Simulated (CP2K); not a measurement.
# NaCl at PBE/SZV: moving one setting at a time

Which settings matter? One reference run, then one change at a time; some changes are unwise on purpose.

Program: CP2K 2026.2. Level of theory: PBE/SZV, atoms fixed, no spin polarisation. These are calculated values, not measurements.

### Step 1. The system as given

The structure is cubic, space group Fm-3m (No. 225). The conventional cell has a = 5.605 Å, b = 5.605 Å, c = 5.605 Å, α = 90.00°, β = 90.00°, γ = 90.00°. Around Na (site symmetry m-3m) lie 6 Cl at 2.80 Å. Around Cl (site symmetry m-3m) lie 6 Na at 2.80 Å.

Coordinates:

```
Na Cl
1.0
     3.96361    0.00000    0.00000
     1.98181    3.43259    0.00000
     1.98181    1.14420    3.23628
Na Cl
1 1
Direct
  0.00000 0.00000 0.00000
  0.50000 0.50000 0.50000
```

The structure type (rocksalt) is imposed and need not be the compound's stable one.

### Step 2. The reference run

A small atomic basis brings errors of its own in gap and pressure, and the grid adds noise to the pressure.

The input, run.inp:

```
&GLOBAL
 PROJECT run
 RUN_TYPE ENERGY_FORCE
 PRINT_LEVEL LOW
&END GLOBAL
&FORCE_EVAL
 METHOD QS
 STRESS_TENSOR ANALYTICAL
 &DFT
  BASIS_SET_FILE_NAME BASIS_MOLOPT
  POTENTIAL_FILE_NAME GTH_POTENTIALS
  &QS
   EXTRAPOLATION USE_GUESS
  &END QS
  &MGRID
   CUTOFF 700
   REL_CUTOFF 50
  &END MGRID
  &XC
   &XC_FUNCTIONAL PBE
   &END XC_FUNCTIONAL
  &END XC
  &KPOINTS
   SCHEME MONKHORST-PACK 5 5 5
   SYMMETRY F
   FULL_GRID F
  &END KPOINTS
  &SCF
   ADDED_MOS 8
   EPS_SCF 1e-6
   MAX_SCF 80
   &DIAGONALIZATION
   &END DIAGONALIZATION
   &MIXING
    METHOD BROYDEN_MIXING
    ALPHA 0.3
   &END MIXING
   &SMEAR
    METHOD FERMI_DIRAC
    ELECTRONIC_TEMPERATURE [K] 232
   &END SMEAR
   &PRINT
    &ITERATION_INFO
    &END ITERATION_INFO
   &END PRINT
  &END SCF
  &PRINT
   &BAND_STRUCTURE
    FILE_NAME bands.bs
    ADDED_MOS 6
    &KPOINT_SET
     UNITS B_VECTOR
     SPECIAL_POINT 0.00000000 0.00000000 0.00000000
     NPOINTS 0
    &END KPOINT_SET
    &KPOINT_SET
     UNITS B_VECTOR
     SPECIAL_POINT 0.50000000 0.00000000 0.50000000
     NPOINTS 0
    &END KPOINT_SET
    &KPOINT_SET
     UNITS B_VECTOR
     SPECIAL_POINT 0.62500000 0.25000000 0.62500000
     NPOINTS 0
    &END KPOINT_SET
    &KPOINT_SET
     UNITS B_VECTOR
     SPECIAL_POINT 0.37500000 0.37500000 0.75000000
     NPOINTS 0
    &END KPOINT_SET
    &KPOINT_SET
     UNITS B_VECTOR
     SPECIAL_POINT 0.50000000 0.50000000 0.50000000
     NPOINTS 0
    &END KPOINT_SET
    &KPOINT_SET
     UNITS B_VECTOR
     SPECIAL_POINT 0.50000000 0.25000000 0.75000000
     NPOINTS 0
    &END KPOINT_SET
   &END BAND_STRUCTURE
  &END PRINT
 &END DFT
 &SUBSYS
  &CELL
   A 3.96361471 0.00000000 0.00000000
   B 1.98180735 3.43259103 0.00000000
   C 1.98180735 1.14419701 3.23627786
  &END CELL
  &COORD
   SCALED
   Na 0.00000000 -0.00000000 -0.00000000
   Cl 0.50000000 0.50000000 0.50000000
  &END COORD
  &KIND Na
   BASIS_SET SZV-MOLOPT-SR-GTH
   POTENTIAL GTH-PBE
  &END KIND
  &KIND Cl
   BASIS_SET SZV-MOLOPT-SR-GTH
   POTENTIAL GTH-PBE
  &END KIND
 &END SUBSYS
 &PRINT
  &STRESS_TENSOR
  &END STRESS_TENSOR
  &FORCES
  &END FORCES
 &END PRINT
&END FORCE_EVAL
```

On the command line:

```console
$ cp2k.psmp -i run.inp
```

What it wrote, shortened:

```text
[...]
 CP2K| version string:                                       CP2K version 2026.2
[...]
                             - Atoms:                                          2
[...]
                             - Spherical basis functions:                      9
[...]
 Number of electrons:                                                         16
[...]
     1 NoMix/Diag. 0.30E+00    0.3     0.88986493       -62.8938849303 -6.29E+01
[...]
     8 Broy./Diag. 0.30E+00    0.5     0.00000037       -62.8731201897 -5.20E-05
  *** SCF run converged in     8 steps ***
[...]
  Overlap energy of the core charge distribution:               0.00000000000000
  Self energy of the core charge distribution:               -160.65642409561110
  Core Hamiltonian energy:                                     42.29754389262144
  Hartree energy:                                              65.70789357181043
  Exchange-correlation energy:                                -10.22213355849067
  Electronic entropic energy:                                  -0.00000000000000
  Fermi energy:                                                 0.09877792549840
  Total energy:                                               -62.87312018966990
  Total energy (extrapolated to T->0):                        -62.87312018966990
[...]
 ENERGY| Total FORCE_EVAL ( QS ) energy [hartree]            -62.873161836893559
 FORCES| Atomic forces [hartree/bohr]
 FORCES|   Atom     x               y               z               |f|
 FORCES|      1 -4.28972244E-14 -9.75498590E-15 -5.69631848E-15   4.43596625E-14
 FORCES|      2 -4.33394131E-15  2.08987730E-15 -9.14383245E-15   1.03324879E-14
 FORCES| Sum    -4.72311657E-14 -7.66510860E-15 -1.48401509E-14
 FORCES| Total atomic force                                       5.00975746E-14
 STRESS| Analytical stress tensor [bar]
 STRESS|                        x                   y                   z
 STRESS|      x        1.09219371848E+04   8.54481060662E+02   6.04209352590E+02
 STRESS|      y        8.54481060662E+02   9.93526769753E+03   3.48840326218E+02
 STRESS|      z        6.04209352590E+02   3.48840326218E+02   9.68860024588E+03
 STRESS| 1/3 Trace                                             1.01819350427E+04
 STRESS| Determinant                                           1.03966301657E+12
[...]
```

Run time: 5.5 s. Hardware: 2 threads of Intel Xeon Platinum 8488C (Sapphire Rapids), shared host; peak memory 0.33 GiB.

Gap 4.41 eV; pressure 1.0 GPa.

### Step 3. Change: KPOINTS = 3x3x3

Changes to run.inp since step 2:

```diff
@@ -23,3 +23,3 @@
   &KPOINTS
-   SCHEME MONKHORST-PACK 5 5 5
+   SCHEME MONKHORST-PACK 3 3 3
    SYMMETRY F
```

On the command line:

```console
$ cp2k.psmp -i run.inp
```

What it wrote, shortened:

```text
[...]
 CP2K| version string:                                       CP2K version 2026.2
[...]
                             - Atoms:                                          2
[...]
                             - Spherical basis functions:                      9
[...]
 Number of electrons:                                                         16
[...]
     1 NoMix/Diag. 0.30E+00    0.3     2.00655607       -62.8938849303 -6.29E+01
[...]
     8 Broy./Diag. 0.30E+00    0.4     0.00000032       -62.8735129688 -4.87E-05
  *** SCF run converged in     8 steps ***
[...]
  Overlap energy of the core charge distribution:               0.00000000000000
  Self energy of the core charge distribution:               -160.65642409561110
  Core Hamiltonian energy:                                     42.29486142544548
  Hartree energy:                                              65.70955275569045
  Exchange-correlation energy:                                -10.22150305431035
  Electronic entropic energy:                                  -0.00000000000000
  Fermi energy:                                                 0.08997871525398
  Total energy:                                               -62.87351296878552
  Total energy (extrapolated to T->0):                        -62.87351296878552
[...]
 ENERGY| Total FORCE_EVAL ( QS ) energy [hartree]            -62.873552853935344
 FORCES| Atomic forces [hartree/bohr]
 FORCES|   Atom     x               y               z               |f|
 FORCES|      1  1.79447192E-14 -1.68953979E-14  2.11023251E-14   3.24465027E-14
 FORCES|      2 -1.24352935E-14 -7.70553902E-15 -1.60953300E-14   2.17502070E-14
 FORCES| Sum     5.50942573E-15 -2.46009369E-14  5.00699507E-15
 FORCES| Total atomic force                                       2.57027210E-14
 STRESS| Analytical stress tensor [bar]
 STRESS|                        x                   y                   z
 STRESS|      x        1.09080514872E+04   8.55153540443E+02   6.04684867613E+02
 STRESS|      y        8.55153540443E+02   9.92060548962E+03   3.49114863580E+02
 STRESS|      z        6.04684867613E+02   3.49114863580E+02   9.67374390975E+03
 STRESS| 1/3 Trace                                             1.01674669622E+04
 STRESS| Determinant                                           1.03516899365E+12
[...]
```

Wall time 5 s (2 threads of Intel Xeon Platinum 8488C (Sapphire Rapids), shared host); peak memory 0.33 GiB.

Against the reference run the gap moves by +0.01 eV and the energy by -5.3 meV/atom.

### Step 4. Change: CUTOFF = 280

Changes to run.inp since step 3:

```diff
@@ -15,3 +15,3 @@
   &MGRID
-   CUTOFF 700
+   CUTOFF 280
    REL_CUTOFF 50
@@ -23,3 +23,3 @@
   &KPOINTS
-   SCHEME MONKHORST-PACK 3 3 3
+   SCHEME MONKHORST-PACK 5 5 5
    SYMMETRY F
```

On the command line:

```console
$ cp2k.psmp -i run.inp
```

What it wrote, shortened:

```text
[...]
 CP2K| version string:                                       CP2K version 2026.2
[...]
                             - Atoms:                                          2
[...]
                             - Spherical basis functions:                      9
[...]
 Number of electrons:                                                         16
[...]
     1 NoMix/Diag. 0.30E+00    0.2     0.88842082       -62.8947806421 -6.29E+01
[...]
     8 Broy./Diag. 0.30E+00    0.2     0.00000036       -62.8734688707 -5.16E-05
  *** SCF run converged in     8 steps ***
[...]
  Overlap energy of the core charge distribution:               0.00000000000000
  Self energy of the core charge distribution:               -160.65642409561110
  Core Hamiltonian energy:                                     42.29513814461198
  Hartree energy:                                              65.71398569216601
  Exchange-correlation energy:                                -10.22616861190464
  Electronic entropic energy:                                  -0.00000000000000
  Fermi energy:                                                 0.09843025251162
  Total energy:                                               -62.87346887073775
  Total energy (extrapolated to T->0):                        -62.87346887073775
[...]
 ENERGY| Total FORCE_EVAL ( QS ) energy [hartree]            -62.873510361803582
 FORCES| Atomic forces [hartree/bohr]
 FORCES|   Atom     x               y               z               |f|
 FORCES|      1 -3.34564987E-14 -3.37913069E-14 -1.30190423E-14   4.93019796E-14
 FORCES|      2 -1.32600374E-14  1.04951415E-14 -1.31536215E-15   1.69619210E-14
 FORCES| Sum    -4.67165361E-14 -2.32961653E-14 -1.43344045E-14
 FORCES| Total atomic force                                       5.41352124E-14
 STRESS| Analytical stress tensor [bar]
 STRESS|                        x                   y                   z
 STRESS|      x        4.48932180307E+03   7.77734774758E+03   5.49941533764E+03
 STRESS|      y        7.77734774758E+03  -4.49118547746E+03   3.17508878291E+03
 STRESS|      z        5.49941533764E+03   3.17508878291E+03  -6.73631240646E+03
 STRESS| 1/3 Trace                                            -2.24605869362E+03
 STRESS| Determinant                                           9.05454695652E+11
[...]
```

Wall time 3.3 s (2 threads of Intel Xeon Platinum 8488C (Sapphire Rapids), shared host); peak memory 0.23 GiB.

Against the reference run the gap moves by -0.02 eV and the energy by -4.7 meV/atom.

### Step 5. Change: CUTOFF = 120

Changes to run.inp since step 4:

```diff
@@ -15,3 +15,3 @@
   &MGRID
-   CUTOFF 280
+   CUTOFF 120
    REL_CUTOFF 50
```

On the command line:

```console
$ cp2k.psmp -i run.inp
```

What it wrote, shortened:

```text
[...]
 CP2K| version string:                                       CP2K version 2026.2
[...]
                             - Atoms:                                          2
[...]
                             - Spherical basis functions:                      9
[...]
 Number of electrons:                                                         16
[...]
     1 NoMix/Diag. 0.30E+00    0.2     0.88406529       -62.3608947724 -6.24E+01
[...]
     8 Broy./Diag. 0.30E+00    0.2     0.00000036       -62.3373291429 -5.18E-05
  *** SCF run converged in     8 steps ***
[...]
  Overlap energy of the core charge distribution:               0.00000000000000
  Self energy of the core charge distribution:               -160.65642409561110
  Core Hamiltonian energy:                                     42.29472966427564
  Hartree energy:                                              66.27462158004241
  Exchange-correlation energy:                                -10.25025629158156
  Electronic entropic energy:                                  -0.00000000000000
  Fermi energy:                                                 0.08866192274304
  Total energy:                                               -62.33732914287461
  Total energy (extrapolated to T->0):                        -62.33732914287461
[...]
 ENERGY| Total FORCE_EVAL ( QS ) energy [hartree]            -62.337370365537488
 FORCES| Atomic forces [hartree/bohr]
 FORCES|   Atom     x               y               z               |f|
 FORCES|      1  2.39877007E-14 -1.37147428E-14 -4.73843431E-16   2.76356379E-14
 FORCES|      2 -9.49626217E-15  6.79729970E-15  6.94348135E-15   1.35865452E-14
 FORCES| Sum     1.44914385E-14 -6.91744312E-15  6.46963792E-15
 FORCES| Total atomic force                                       1.73121063E-14
 STRESS| Analytical stress tensor [bar]
 STRESS|                        x                   y                   z
 STRESS|      x       -1.76573926984E+06   3.18006210087E+05   2.24864347759E+05
 STRESS|      y        3.18006210087E+05  -2.13294120201E+06   1.29825488469E+05
 STRESS|      z        2.24864347759E+05   1.29825488469E+05  -2.22474168832E+06
 STRESS| 1/3 Trace                                            -2.04114072005E+06
 STRESS| Determinant                                          -7.99770061159E+18
[...]
```

Run time: 3 s. Hardware: 2 threads of Intel Xeon Platinum 8488C (Sapphire Rapids), shared host; peak memory 0.21 GiB.

Against the reference run the gap moves by -0.10 eV and the energy by +7289.8 meV/atom.

(Part 1 of 2 ends here.)
